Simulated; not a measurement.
Calculated with an electronic-structure code: NaCO3, settings compared

Launch command:

```bash
dft run input.yaml --threads 1 --pin off --max-ram 2560MiB --backend cpu --events-out ev --progress --plain --runs-dir out
```

Input:

```yaml
crystal:
  lattice:
    - [2.39992, 4.253329, -0.123099]
    - [-2.612341, 4.37597, -0.186212]
    - [0.140657, -3.074074, 5.560156]
  atoms:
    - { symbol: Na, position: [0.200634, 0.214947, 0.607919] }
    - { symbol: Na, position: [0.787841, 0.795131, 0.402656] }
    - { symbol: C, position: [0.588343, 0.598387, 0.766314] }
    - { symbol: C, position: [0.410024, 0.412134, 0.221828] }
    - { symbol: O, position: [0.799558, 0.28699, 0.770791] }
    - { symbol: O, position: [0.687874, 0.797734, 0.782035] }
    - { symbol: O, position: [0.309742, 0.663567, 0.775884] }
    - { symbol: O, position: [0.194334, 0.703241, 0.224247] }
    - { symbol: O, position: [0.326958, 0.190801, 0.231635] }
    - { symbol: O, position: [0.713121, 0.317512, 0.235783] }
kpoints:
  mp_grid: { grid: [5, 4, 4], shift: [0.0, 0.5, 0.5] }
magnetization:
  spin_polarized: false
scf:
  occupations: { method: fermi_dirac, width: 0.0897 }
hamiltonian:
  pseudopotentials: { kind: paw }
  xc: r2scan
total_charge: 2
basis:
  ecutwfc: 500
output:
  forces: true
  stress: true
  eigenvalues: true
```

Origin of the cell: a cell with a point defect, so it need not be a known compound.

Output of this run (shortened):

```
Pseudopotentials: kind: paw
Pseudopotential: Na, paw, valence charge 9, recommended cutoff 500 eV (meta_gga), Na.paw
Pseudopotential: C, paw, valence charge 4, recommended cutoff 500 eV (meta_gga), C.paw
Pseudopotential: O, paw, valence charge 6, recommended cutoff 500 eV (meta_gga), O.paw
Functional definition: r2SCAN
  exchange = r2scan_x(k0 = k0, k1 = k1, a1 = a1)
  correlation = r2scan_c
Crystal: 10 atoms, lattice volume = 117.774 Å³
Basis set: ecut = 500 eV, 2987 PW (Γ), exchange–correlation on 144×160×192 points (64 copies of the dense FFT grid, shifted against one another)
Bands: 40, of which v1, the nominal top of the filled ones, is band 30 counted from 1 (29 counted from 0)
Symmetry: 1 space group operations
[… 11 lines left out …]
Initial density: superposition of atomic densities (neutral atoms scaled as one to the charged cell's electrons: chi_scale 0, normalization atom), corrected by the library's trained network
Functional: x = r2scan, c = r2scan; τ floored in thin density (d = 2e-4 eV/Å³)
SCF iter   1: F=—  HF=-6891.329636 eV  Δρ=7.08e-2  dr2=3.67e0  dr2_τ=6.79e-1  defer=52
SCF iter   2: F=—  HF=-6890.484301 eV  Δρ=3.91e-2  dr2=8.74e-1  dr2_τ=6.28e-2  defer=103
SCF iter   3: F=—  HF=-6890.009538 eV  Δρ=4.82e-3  dr2=1.85e-2  dr2_τ=1.89e-3  defer=63
SCF iter   4: F=—  HF=-6890.011607 eV  Δρ=1.31e-3  dr2=1.62e-3  dr2_τ=2.98e-4  defer=63
SCF iter   5: F=—  HF=-6890.012419 eV  Δρ=6.48e-4  dr2=4.14e-4  dr2_τ=4.09e-5  defer=63
SCF iter   6: F=—  HF=-6890.012438 eV  Δρ=1.55e-4  dr2=2.15e-5  dr2_τ=3.79e-6  defer=63
SCF iter   7: F=—  HF=-6890.012441 eV  Δρ=4.22e-5  dr2=1.97e-6  dr2_τ=3.41e-7  defer=63
SCF iter   8: F=—  HF=-6890.012442 eV  Δρ=1.24e-5  dr2=2.01e-7  dr2_τ=1.98e-8  defer=63
SCF iter   9: F=-6890.012442 eV  HF=-6890.012442 eV  Δρ=2.50e-6  dr2=7.28e-9  dr2_τ=6.89e-10
SCF 1 converged in 9 iterations: F = -6890.012442 eV  dr2 = 7.28e-9
SCF converged after 9 iterations
Free energy (F): -6890.012442 eV
Harris-Foulkes:  -6890.012442 eV  (|F-HF|=4.27e-9)
Internal energy: -6889.842320 eV  (E = F + TS)
E sigma→0 (E₀):  -6889.927381 eV
Entropy (-TS):   -0.170122 eV (-17.012 meV/atom)
Fermi energy:    0.378257 eV
--- Per-component energies (eV) ---
  E_band       = -746.425021
  E_kinetic    = 1424.484678
  E_local      = -5097.656770  (includes V_loc(G=0)·N_el)
  E_nonlocal   = 565.776201
  E_hartree    = 1734.093819
  E_xc         = -577.899242
  E_vxc        = -837.702812  (∫ρ·V_xc dr)
  E_paw        = -1687.948500  (= ΣΔE_a)
  E_vpaw       = -329.790087  (= ΣTr[D̂ρ^β])
  E_aug_tail   = 0.005753  (compensation charges beyond the density's cutoff)
  E_vtau       = 60.269306  (kinetic-family band-sum trace: ∫τ·v_τ [+ j·A + Jᵃ·Aᵃ] dr)
  E_ewald      = -3250.404531
  E_core_change = -0.293728  (= ΣΔE_core)
  E_smearing   = -0.170122  (= −TS)
  E_deformation_potential = 22.106686  (in the stress; not in F)
  Σ components = -6890.012442   (vs F -6890.012442, Δ=0.00e0)
--- Forces (eV/Å), atoms counted from 1 ---
[… 5 lines left out …]
  atom   6  O      0.713208    -2.337762    -0.502877
  atom   7  O      0.395585     0.891497    -0.210301
  atom   8  O      4.151322    -1.187359    -0.053007
  atom   9  O     -1.639978     4.912837    -0.635093
  atom  10  O     -1.992698    -2.060877    -0.384739
  max |Σ_I F_I| component: 8.33e-5 eV/Å
--- Stress (GPa, compression-positive) ---
       -9.269515       5.519083      -1.169001
        5.519082      -5.672191       1.043232
       -1.169002       1.043231       5.989349
  P = ⅓ Tr σ = -2.9841 GPa (-29.841 kbar)
```

The same input was run again with these changes:

1. `kpoints.mp_grid.grid` [5, 4, 4] → [3, 3, 3]; `scf.occupations.method` fermi_dirac → cold; `scf.occupations.width` 0.0897 → 0.1; `scf.n_extra_bands` default → 4
2. `scf.lower_state_search` default → standard; `hamiltonian.pseudopotentials` { kind: paw } → { kind: paw, source: jth }; `scf.occupations.width` 0.0897 → 0.05
3. `kpoints.mp_grid.grid` [5, 4, 4] → [6, 5, 5]
4. `scf.lower_state_search` default → light; `hamiltonian.xc` r2scan → pbe

| run | end | SCF iterations | P (GPa) | max force component (eV/Å) | moment (μB) | ΔE(σ→0) (meV/atom) |
| --- | --- | --- | --- | --- | --- | --- |
| base | converged | 9 | – | 4.913 | – | 0 |
| 1 | converged | 26 | – | 5.155 | – | -2.47 |
| 2 | converged | 23 | – | 5.047 | – | – |
| 3 | converged | 9 | – | 4.912 | – | 0.00 |
| 4 | converged | 9 | – | 4.249 | – | – |

Energies are compared only where functional, datasets, charge and starting cell are the same.

Not properties of the system: run 1 (too coarse or loose: `kpoints.mp_grid.grid` = [3, 3, 3]).

Caveats of the base run: charged cell with a uniform background, whose pressure depends on convention; the k mesh is coarse if the cell is a metal.

Run 2: the cutoff lies below the datasets' advice.

The base run took 90 s on 1 thread of Arm Neoverse N1 (shared host), peak memory 0.72 GiB, from the program's own first density.
